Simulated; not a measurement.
An input:

```yaml
crystal:
  lattice:
    - [14.0, 0.0, 0.0]
    - [0.0, 14.4, 0.0]
    - [0.0, 0.0, 14.8]
  atoms:
    - { symbol: K, position: [0.5, 0.5, 0.5], spin: 1.0 }
  symmetry: { detect: false, time_reversal: true }
hamiltonian:
  xc: pbe
  pseudopotentials:
    kind: paw
    paw:
      K: "pseudopotentials/K.paw"
basis:
  ecutwfc: 420
  fft_grid_basis: typed
kpoints:
  mp_grid: { grid: [1, 1, 1], shift: [0, 0, 0] }
magnetization:
  spin_polarized: true
scf:
  occupations: { method: fermi_dirac, width: 0.01 }
output:
  write_density: true
  write_potential: true
  elf: true
  volumetric_format: npy
```

and its output:

```
Engine: dft, aarch64-unknown-linux-gnu
Pseudopotentials: kind: paw
Pseudopotential: K, paw, valence charge 9, recommended cutoff 420 eV (normal) 
Functional definition: PBE
  parameter kappa = 0.804
  parameter beta = 0.06672455060314922
  exchange = pbe_x(kappa = kappa, mu = beta*pi^2/3)
  correlation = pbe_c(beta = beta)
Crystal: 1 atoms, lattice volume = 2983.680 Å³
Basis set: ecut = 420 eV, 58327 PW (Γ)
Bands: 9, of which v1, the nominal top of the filled ones, is band 5 counted from 1 (4 counted from 0)
Symmetry: 1 space group operations
k-points: 1
Non-local potential: K, projectors of the file, l = 0: 3, l = 1: 2, l = 2: 2
PAW form: soft (Blöchl's): semilocal exchange-correlation on the pseudo side does not see the compensation charge
PAW one-centre angular grid: K, 110 points (default); XC on 64 Gauss nodes
Initial density: superposition of atomic densities (neutral atoms: chi_scale 0, normalization atom)
Starting moments: Σ|m| = 1 μB on 1 of 1 site
Initial wavefunctions: pseudopotential atomic-orbital guess
Functional: x = pbe(κ = 0.804, μ = 0.2195149727645171), c = pbe(β = 0.06672455060314922)
iter 1 solved again at ethr=5.79e-5 eV; its pass at ethr=3.10e-3 eV (dr2=5.21e-3 eV) is discarded
SCF iter   1: F=—  HF=-1536.614853 eV  |F-HF|=—  |Δ(HF+E_count)|=         —  Δρ=3.89e-3 (↑3.89e-3 ↓3.59e-3)  dr2=4.87e-3  dr2_m=3.82e-1  M=0.998 μB ∫|m|=0.999 μB  β_m=0.30  ethr=5.79e-5  ⟨swp⟩=2.5  Hψ=215  notcnv=0
spin=Collinear: Resta preconditioning applied to the charge; magnetization (m = ρ↑ − ρ↓) channel mixes plain (no charge-response kernel on spin).
SCF iter   2: F=—  HF=-1536.761711 eV  |F-HF|=—  |Δ(HF+E_count)|=   1.47e-1  Δρ=2.74e-3 (↑2.74e-3 ↓2.60e-3)  dr2=1.70e-3  dr2_m=1.95e-1  M=1.000 μB ∫|m|=1.000 μB  β_m=0.30  ethr=5.41e-5  ⟨swp⟩=3.5  Hψ=40  notcnv=0
spin-set hold released at iteration 2 (site moments show no strong build): the magnetisation degrees of freedom join the quasi-Newton model from the next iteration; the mixer history was kept
SCF iter   3: F=—  HF=-1536.833804 eV  |F-HF|=—  |Δ(HF+E_count)|=   7.21e-2  Δρ=1.92e-3 (↑1.90e-3 ↓1.92e-3)  dr2=1.22e-4  dr2_m=9.98e-2  M=1.000 μB ∫|m|=1.000 μB  β_m=0.06  ethr=1.89e-5  ⟨swp⟩=4.5  Hψ=53  notcnv=0
SCF iter   4: F=—  HF=-1536.859164 eV  |F-HF|=—  |Δ(HF+E_count)|=   2.54e-2  Δρ=1.57e-3 (↑1.52e-3 ↓1.57e-3)  dr2=1.32e-4  dr2_m=6.54e-2  M=1.000 μB ∫|m|=1.000 μB  β_m=0.30  ethr=1.36e-6  ⟨swp⟩=3.0  Hψ=42  notcnv=0
SCF iter   5: F=—  HF=-1536.910125 eV  |F-HF|=—  |Δ(HF+E_count)|=   5.10e-2  Δρ=3.37e-4 (↑3.20e-4 ↓3.37e-4)  dr2=3.61e-5  dr2_m=2.95e-3  M=1.000 μB ∫|m|=1.001 μB  β_m=0.69  ethr=1.36e-6  ⟨swp⟩=6.0  Hψ=69  notcnv=0
SCF iter   6: F=—  HF=-1536.915168 eV  |F-HF|=—  |Δ(HF+E_count)|=   5.04e-3  Δρ=2.52e-5 (↑1.88e-5 ↓2.52e-5)  dr2=1.05e-5  dr2_m=1.21e-5  M=1.000 μB ∫|m|=1.001 μB  β_m=0.84  ethr=4.02e-7  ⟨swp⟩=7.0  Hψ=77  notcnv=0
SCF iter   7: F=—  HF=-1536.915444 eV  |F-HF|=—  |Δ(HF+E_count)|=   2.76e-4  Δρ=2.57e-6 (↑6.87e-7 ↓2.57e-6)  dr2=3.38e-7  dr2_m=5.19e-8  M=1.000 μB ∫|m|=1.001 μB  β_m=0.86  ethr=1.17e-7  ⟨swp⟩=4.0  Hψ=54  notcnv=0  defer=1
SCF iter   8: F=—  HF=-1536.915449 eV  |F-HF|=—  |Δ(HF+E_count)|=   4.94e-6  Δρ=3.60e-7 (↑3.60e-7 ↓2.03e-7)  dr2=2.20e-8  dr2_m=9.99e-10  M=1.000 μB ∫|m|=1.001 μB  β_m=0.93  ethr=1.11e-9  ⟨swp⟩=10.5  Hψ=135  notcnv=0
SCF iter   9: F=—  HF=-1536.915449 eV  |F-HF|=—  |Δ(HF+E_count)|=   6.44e-7  Δρ=8.44e-8 (↑8.14e-8 ↓8.44e-8)  dr2=1.37e-9  dr2_m=6.62e-11  M=1.000 μB ∫|m|=1.001 μB  β_m=0.96  ethr=2.44e-10  ⟨swp⟩=5.0  Hψ=87  notcnv=0
iter 10 met the thresholds in force, and the SCF goes on: an eigenvalue changes by 3.51 meV, over its tolerance of 0.50 meV (output.eigenvalues, Limitations)
SCF iter  10: F=-1536.915449 eV  HF=-1536.915449 eV  |F-HF|=1.25e-9  |Δ(HF+E_count)|=   7.61e-8  Δρ=6.30e-8 (↑6.30e-8 ↓4.28e-8)  dr2=4.72e-10  dr2_m=6.30e-12  M=1.000 μB ∫|m|=1.001 μB  β_m=0.77  ethr=1.52e-11  ⟨swp⟩=6.5  Hψ=86  notcnv=0
iter 11 met the thresholds in force, and the SCF goes on: an eigenvalue changes by 4.31 meV, over its tolerance of 0.50 meV (output.eigenvalues, Limitations)
SCF iter  11: F=-1536.915449 eV  HF=-1536.915449 eV  |F-HF|=2.38e-9  |Δ(HF+E_count)|=  9.47e-10  Δρ=1.48e-8 (↑1.48e-8 ↓2.81e-9)  dr2=3.53e-11  dr2_m=1.45e-12  M=1.000 μB ∫|m|=1.001 μB  β_m=1.00  ethr=5.24e-12  ⟨swp⟩=3.0  Hψ=79  notcnv=0
Mixer restart at iter 11: flushing history
SCF iter  12: F=-1536.915449 eV  HF=-1536.915449 eV  |F-HF|=2.27e-12  |Δ(HF+E_count)|=   2.41e-9  Δρ=6.54e-9 (↑6.54e-9 ↓4.42e-9)  dr2=6.28e-12  dr2_m=1.90e-13  M=1.000 μB ∫|m|=1.001 μB  ethr=1.00e-12  ⟨swp⟩=3.5  Hψ=85  notcnv=0
SCF 1 converged in 12 iterations: F = -1536.915449 eV  dr2 = 6.28e-12
iteration 12: the least curvature of the free energy that was read at this close is 0.670 (0.944 in the run's own bands): not negative
WARN: The output density's exchange-correlation potential varies sharply where the density is thin. Do not read a vacuum level from v_tot or v_xc, or from such a field of the output density. On a cell that repeats whose density bears no net charge and no dipole along the vacuum's axis use v_es (v_loc + v_h of the components); under efield.dipole_correction with no amplitude use v_es + v_field, which holds any external_charges[].barrier, or the levels of the report's work_function block, which leave it out; under a non-zero efield.amplitude the vacuum is tilted and has no level; on a cell that repeats and bears such a dipole with no correction it is tilted too, and efield.dipole_correction with no amplitude gives each side of its ramp a level where efield: is served; in a cell that repeats whose density bears a net charge (total_charge, or a fill off its count) it is curved and has none; of a slab under crystal.periodic whose density bears no net charge use v_es, which has a level on each side, short of where the two are joined; of another it falls or rises all the way out and has none; of a slab beside external_charges read slab_vacuum_level instead, which it has where they leave it neutral. The grid or the basis barely resolves most such structure, and the values can differ between equally converged runs; as a rule a tighter scf.convergence.dr2_threshold does not remove it. Where the density itself ripples (under the LDA too) a higher basis.ecutwfc lessens it. The files hold the spikes' plane waves up to the density's cutoff. Files: v_tot_of_output_density and the like, and their columns of v_z.tsv (output.write_potential); v_xc_of_output_density and the like, and their columns of v_comp_z.tsv (output.write_potential_components). Measured: with its Gaussian average of σ = 0.25 Å subtracted twice, the exchange-correlation potential is over 0.1 eV at 32970 of the grid points where the equally averaged density (valence and model cores) is under 1e-3 e/Å³, and 3.94 eV at the most among them, at an averaged density of 5.8e-6 e/Å³. The input density's (outcome.potential() and, of a run that writes arrays, v_tot and v_xc) is over 0.1 eV, so measured, at 34065 points of its own thin density, 15.4 eV at the most. See output.write_potential in the manual, Limitations
SCF converged after 12 iterations
an eigenvalue changed by more than its tolerance at an iteration that met the thresholds in force, so the SCF went on 2 times, its first undamped step at iteration 11: the last check found none over its tolerance
Magnetization: 1.0000 μB (5.0000 up, 4.0000 down)
Absolute magnetization: 1.0021 μB (∫|ρ↑−ρ↓|, with the PAW one-centre terms)
Spin contamination: 0.0001 ħ² per cell (⟨S²⟩ above its minimum at these occupations)
Per-site moments (μB) at R_I (Å): [(0.99472760669112, 5.775)]
Free energy (F): -1536.915449 eV
Harris-Foulkes:  -1536.915449 eV  (|F-HF|=2.27e-12)
Internal energy: -1536.915449 eV  (E = F + TS)
E sigma→0 (E₀):  -1536.915449 eV
Fermi energy:    -1.908120 eV
--- Per-component energies (eV) ---
  E_band       = -184.449434
  E_kinetic    = 251.418149
  E_local      = -1285.629623  (includes V_loc(G=0)·N_el)
  E_nonlocal   = 13.144357
  E_hartree    = 513.661398
  E_xc         = -132.797418
  E_vxc        = -161.776942  (∫ρ·V_xc dr)
  E_paw        = -781.865178  (= ΣΔE_a)
  E_vpaw       = -28.928208  (= ΣTr[D̂ρ^β])
  E_aug_tail   = -0.000003  (compensation charges beyond the density's cutoff)
  E_ewald      = -114.847129
  E_smearing   = -0.000000  (= −TS)
  E_closure    = -0.000000  (closes the sum)
  Σ components = -1536.915449   (vs F -1536.915449, Δ=0.00e0)
--- Band table (eV) ---
  k-point 0 ↑: bands = ["-35.1790", "-18.6638", "-18.6638", "-18.6637", "-2.4200", "-0.8259", "-0.8202", "-0.8132", "-0.2663"]
  k-point 0 ↓: bands = ["-35.1228", "-18.5788", "-18.5788", "-18.5787", "-1.3963", "0.2435", "0.4159", "0.4298", "0.4449"]
```

Launched by

```sh
dft run input.yaml --threads 4 --pin off --max-ram 8192MiB --backend cpu --events-out ev --progress --plain --runs-dir out
```

On 4 threads of Arm Neoverse V1 (shared host) this took about 10 s of wall time and 39 s of CPU time, with 1.5 GiB at the peak.
